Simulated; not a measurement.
**RaAlSiH (space group P3m1, from a cell of BaAlSiH)**

Computed with an electronic-structure code (plane waves, PAW, 600 eV cutoff): PBEsol, scalar-relativistic, no spin polarisation, Γ-centred 6×6×4 mesh, 0.05 eV Gaussian smearing; PAW files: the program's generated set soft_2.

```cif
data_structure
_symmetry_space_group_name_H-M 'P 1'
_symmetry_Int_Tables_number 1
_cell_length_a 4.3428
_cell_length_b 4.3428
_cell_length_c 5.3035
_cell_angle_alpha 90.000
_cell_angle_beta 90.000
_cell_angle_gamma 120.000
_cell_volume 86.62
loop_
_atom_site_label
_atom_site_type_symbol
_atom_site_fract_x
_atom_site_fract_y
_atom_site_fract_z
_atom_site_occupancy
Al1 Al 0.66667 0.33333 0.46643 1
Ra1 Ra 0.00000 0.00000 0.99915 1
H1 H 0.66667 0.33333 0.13949 1
Si1 Si 0.33333 0.66667 0.53783 1
```

The structure was built from a prototype; whether the compound forms in it isn't claimed.

The cell above was scaled in volume, and shape and atoms were relaxed at each volume within its symmetry. Energies are counted from the cell above.

| V (Å³/atom) | ΔE (meV/atom) | P (GPa) |
| --- | --- | --- |
| 20.79 | 5.7 | 2.2 |
| 21.22 | 1.4 | 1.0 |
| 21.66 | 0.0 | 0.0 |
| 22.09 | 1.3 | -0.9 |
| 22.52 | 5.0 | -1.8 |

**Question.** What do the points give for the equilibrium volume, the bulk modulus and its pressure derivative (third-order Birch–Murnaghan)?

**Answer.** V0 = 21.66 Å³/atom, B0 = 50 GPa, B0′ = 4.1.

B0·V0 = 49.5 GPa × 21.66 Å³ = 6.69 eV/atom sets the scale: near the minimum ΔE ≈ ½ B0 V0 x², with x = V/V0 − 1, and a pressure of 0.5 GPa squeezes the volume by about 1 %. At the ends of the curve: x = −4.0 % predicts 5.4 meV/atom and the run gives 5.7; x = +4.0 % predicts 5.3 meV/atom and the run gives 5.0. The lopsidedness is anharmonic: atoms resist being pushed together more than being pulled apart.

For elements this heavy, spin–orbit coupling would shift levels and gaps; it isn't included here.

Wall time of the runs with 4 atoms in the input, where recorded: PBEsol single point, 10 s; PBEsol fixed-volume relaxation (4 runs), 12 to 14 s each. They ran on 4 threads (processor not recorded). The times give a sense of scale, and aren't a controlled comparison. The program was a development build.
